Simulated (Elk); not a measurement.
## Band table of Cd (bcc type), speed of light × 0.8

```
Cd
1.0
    -1.71792    1.71792    1.71792
     1.71792   -1.71792    1.71792
     1.71792    1.71792   -1.71792
Cd
1
Direct
  0.00000 0.00000 0.00000
```

The cell is a prototype at a set volume, not relaxed; it needn't be the stable phase.

Computed with Elk 11.2.3 (with local patches); functional LDA, with spin–orbit coupling. Settings: a Γ-centred 16×16×16 k mesh, Fermi–Dirac smearing of 0.082 eV, R·Kmax = 7.5, lmax = 8, sphere radii Cd 2.60 bohr, no spin polarisation. Methods: all-electron APW+lo with Dirac cores.

This run: bcc, speed of light scaled by 0.8.

The speed of light is scaled for the sake of the experiment; factors under 1 make relativity stronger than in nature.

Elk's basis wasn't converged run by run.

Path points, in fractions of the reciprocal vectors: Γ (0.000, 0.000, 0.000), H (0.500, -0.500, 0.500), N (0.000, 0.000, 0.500), P (0.250, 0.250, 0.250). The distance column jumps between branches of the path. Levels in eV from the Fermi level; bands 7 to 24, counted from the lowest band of the run. The gap is zero.

```
# k(1/Å) point b7 b8 b9 b10 b11 b12 b13 b14 b15 b16 b17 b18 b19 b20 b21 b22 b23 b24
0.000 Γ -9.55 -9.55 -9.30 -9.30 -9.30 -9.30 -8.45 -8.45 -7.84 -7.84 -7.84 -7.84 16.26 16.26 16.39 16.39 16.39 16.39
0.261 - -9.31 -9.31 -9.27 -9.27 -9.23 -9.23 -8.41 -8.41 -7.90 -7.90 -7.81 -7.81 14.45 14.45 14.85 14.85 15.40 15.40
0.522 - -9.25 -9.25 -9.21 -9.21 -8.53 -8.53 -8.31 -8.31 -8.02 -8.02 -7.59 -7.59 11.68 11.68 12.56 12.56 12.66 12.66
0.784 - -9.19 -9.19 -9.18 -9.18 -8.23 -8.23 -8.20 -8.20 -8.06 -8.06 -6.38 -6.38 9.14 9.14 9.97 9.97 10.04 10.04
1.045 - -9.26 -9.26 -9.18 -9.18 -8.20 -8.20 -8.15 -8.15 -7.83 -7.83 -4.30 -4.30 6.86 6.86 7.58 7.58 8.36 8.36
1.306 - -9.43 -9.43 -9.34 -9.34 -8.06 -8.06 -7.99 -7.99 -7.54 -7.54 -1.68 -1.68 4.98 4.98 5.65 5.65 7.41 7.41
1.567 - -9.58 -9.58 -9.55 -9.55 -7.85 -7.85 -7.82 -7.82 -7.30 -7.30 1.26 1.26 3.75 3.75 4.36 4.36 6.73 6.73
1.829 H -9.64 -9.64 -9.64 -9.64 -7.74 -7.74 -7.74 -7.74 -7.18 -7.18 2.96 2.96 3.90 3.90 3.90 3.90 5.67 5.67
2.087 - -9.58 -9.58 -9.56 -9.56 -7.90 -7.90 -7.77 -7.77 -7.28 -7.28 2.05 2.05 2.72 2.72 4.09 4.09 7.24 7.24
2.346 - -9.46 -9.46 -9.33 -9.33 -8.26 -8.26 -7.86 -7.86 -7.42 -7.42 0.60 0.60 1.03 1.03 5.24 5.24 8.35 8.35
2.605 - -9.43 -9.43 -9.22 -9.22 -8.45 -8.45 -7.98 -7.98 -7.42 -7.42 -0.60 -0.60 -0.32 -0.32 6.93 6.93 9.11 9.11
2.863 - -9.55 -9.55 -9.39 -9.39 -8.24 -8.24 -7.95 -7.95 -7.36 -7.36 -1.77 -1.77 -0.82 -0.82 8.76 8.76 10.00 10.00
3.122 N -9.64 -9.64 -9.49 -9.49 -8.12 -8.12 -7.90 -7.90 -7.31 -7.31 -2.23 -2.23 -0.96 -0.96 9.77 9.77 10.61 10.61
3.380 - -9.58 -9.58 -9.46 -9.46 -8.12 -8.12 -7.95 -7.95 -7.42 -7.42 -4.41 -4.41 1.72 1.72 10.22 10.22 10.98 10.98
3.639 - -9.45 -9.45 -9.39 -9.39 -8.11 -8.11 -8.09 -8.09 -7.63 -7.63 -6.54 -6.54 5.39 5.39 11.48 11.48 12.08 12.08
3.898 - -9.36 -9.36 -9.30 -9.30 -8.47 -8.47 -8.17 -8.17 -7.86 -7.86 -7.77 -7.77 9.45 9.45 13.23 13.23 13.88 13.88
4.156 - -9.35 -9.35 -9.29 -9.29 -9.19 -9.19 -8.41 -8.41 -7.88 -7.88 -7.83 -7.83 13.65 13.65 15.25 15.25 15.92 15.92
4.415 Γ -9.55 -9.55 -9.30 -9.30 -9.30 -9.30 -8.45 -8.45 -7.84 -7.84 -7.84 -7.84 16.26 16.26 16.39 16.39 16.39 16.39
4.679 - -9.34 -9.34 -9.30 -9.30 -9.18 -9.18 -8.40 -8.40 -7.88 -7.88 -7.83 -7.83 13.99 13.99 14.59 14.59 14.90 14.90
4.943 - -9.33 -9.33 -9.29 -9.29 -8.63 -8.63 -8.01 -8.01 -7.96 -7.96 -7.64 -7.64 10.55 10.55 11.43 11.43 11.56 11.56
5.207 - -9.36 -9.36 -9.32 -9.32 -8.40 -8.40 -8.01 -8.01 -7.80 -7.80 -6.19 -6.19 7.16 7.16 8.49 8.49 8.79 8.79
5.471 - -9.37 -9.37 -9.33 -9.33 -8.31 -8.31 -8.00 -8.00 -7.72 -7.72 -3.93 -3.93 4.34 4.34 6.05 6.05 6.39 6.39
5.735 - -9.34 -9.34 -9.28 -9.28 -8.39 -8.39 -7.93 -7.93 -7.73 -7.73 -1.21 -1.21 2.41 2.41 4.04 4.04 4.37 4.37
5.999 P -9.27 -9.27 -9.27 -9.27 -8.49 -8.49 -7.82 -7.82 -7.82 -7.82 0.64 0.64 2.30 2.30 2.80 2.80 2.80 2.80
6.263 - -9.41 -9.41 -9.19 -9.19 -8.35 -8.35 -7.96 -7.96 -7.70 -7.70 0.36 0.36 1.44 1.44 1.75 1.75 6.03 6.03
6.527 - -9.48 -9.48 -9.17 -9.17 -8.30 -8.30 -7.99 -7.99 -7.66 -7.66 0.31 0.31 1.04 1.04 1.34 1.34 9.92 9.92
6.791 - -9.34 -9.34 -9.25 -9.25 -8.52 -8.52 -7.73 -7.73 -7.70 -7.70 0.58 0.58 1.25 1.25 1.59 1.59 13.09 13.09
7.054 - -9.42 -9.42 -9.36 -9.36 -8.35 -8.35 -7.74 -7.74 -7.49 -7.49 1.22 1.22 1.96 1.96 2.36 2.36 10.95 10.95
7.318 - -9.58 -9.58 -9.56 -9.56 -7.93 -7.93 -7.75 -7.75 -7.29 -7.29 2.26 2.26 2.94 2.94 3.35 3.35 7.68 7.68
7.582 H -9.64 -9.64 -9.64 -9.64 -7.74 -7.74 -7.74 -7.74 -7.18 -7.18 2.96 2.96 3.90 3.90 3.90 3.90 5.67 5.67
9.166 P -9.27 -9.27 -9.27 -9.27 -8.49 -8.49 -7.82 -7.82 -7.82 -7.82 0.64 0.64 2.30 2.30 2.80 2.80 2.80 2.80
9.395 - -9.36 -9.36 -9.25 -9.25 -8.38 -8.38 -7.92 -7.92 -7.72 -7.72 0.09 0.09 0.78 0.78 3.71 3.71 4.75 4.75
9.623 - -9.44 -9.44 -9.39 -9.39 -8.12 -8.12 -8.03 -8.03 -7.63 -7.63 -0.74 -0.74 -0.53 -0.53 5.84 5.84 6.99 6.99
9.852 - -9.57 -9.57 -9.48 -9.48 -8.10 -8.10 -7.94 -7.94 -7.44 -7.44 -1.82 -1.82 -0.86 -0.86 8.27 8.27 9.24 9.24
10.080 N -9.64 -9.64 -9.49 -9.49 -8.12 -8.12 -7.90 -7.90 -7.31 -7.31 -2.23 -2.23 -0.96 -0.96 9.77 9.77 10.61 10.61
```

Time and hardware: the Elk run behind this needed 68 s (wall time) on one thread of Arm Neoverse V2. Launch command: `OMP_NUM_THREADS=1 elk`. The host was shared, so the time is rough.
